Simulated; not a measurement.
This guess for BeBi₂C₂ is about to be relaxed.

```
Be Bi C
1.0
     4.31258    0.00000    0.00000
    -2.15629    3.73480    0.00000
     0.00000    0.00000    5.83714
Be Bi C
1 2 2
Direct
  0.00000 0.00000 0.00000
  0.33333 0.66667 0.29157
  0.33333 0.66667 0.70843
  0.00000 0.00000 0.69153
  0.00000 0.00000 0.30847
```

Computed with DFT PBE, scalar-relativistic, plane waves, PAW. Cutoff 420 eV, Gaussian smearing, Γ-centred meshes. Cell and atoms relax first on a coarse mesh and then on a converged one. In between, the cell is made exact in the group found at 0.06 Å. The steps can't lower the symmetry of their start. No spin polarisation.

A guess keeps its type if space group and coordination stay and the shape of the cell changes little (axis ratios within about 15 %, angles within 6°); the volume may change.

**Question.** Does this structure survive the relaxation?

**Answer.** It doesn't keep its type. The symmetry stays P-6m2 (No. 187). The volume per atom grows by 23.1 %, from 18.8 to 23.1 Å³. The shortest distance goes from 1.80 Å (Be–C) to 1.65 Å (Be–C). The ratio c/a of the conventional cell changes by a factor of 2.10. Counting neighbours within 15 % of an atom's shortest distance, the start has Be 2, Bi 4, C 1 and the end Be 2, Bi 3, C 1. In detail, at the end Be has 2 C at 1.65 Å; Bi has 3 C at 2.33 Å; C is surrounded by 1 Be at 1.65 Å and 3 Bi at 2.33 Å.

Space group P-6m2 (No. 187). a = 3.606 Å, b = 3.606 Å, c = 10.273 Å, α = 90.00°, β = 90.00°, γ = 120.00°
| atom | site | symmetry | x | y | z |
| --- | --- | --- | --- | --- | --- |
| Be | 1a | -6m2 | 0.0000 | 0.0000 | 0.0000 |
| Bi | 2h | 3m. | 0.3333 | 0.6667 | 0.2632 |
| C | 2g | 3m. | 0.0000 | 0.0000 | 0.8393 |

The last run used a 12×12×4 mesh (in the run's order of axes) for its 5-atom cell and Gaussian smearing of 0.02 eV. Weakly bound directions are ill-defined at this level, which has no dispersion term. Spin–orbit coupling, which can matter for Bi, is left out. A later test with randomly moved atoms ended 6 meV/atom lower on a coarse mesh, in R3m at a loose tolerance, which is no clear verdict on its stability. Another cell of BeBi2C2 relaxed alike, in P-3m1, lies 272 meV/atom lower, so this cell isn't the stable form at this level.

Wall times with 5 atoms in the input, where recorded: PBE single point, 5.4 s; PBE cell relaxation (3 runs), 89 s to 3.2 min each. They ran on one thread of Arm Neoverse V1. Launch command: `dft run input.yaml --threads 1 --pin off --max-ram 2560MiB --backend cpu --events-out ev --progress --plain --runs-dir out`. Each time covers all that its run computed. The hosts were shared, so the times are rough. The program was a development build.
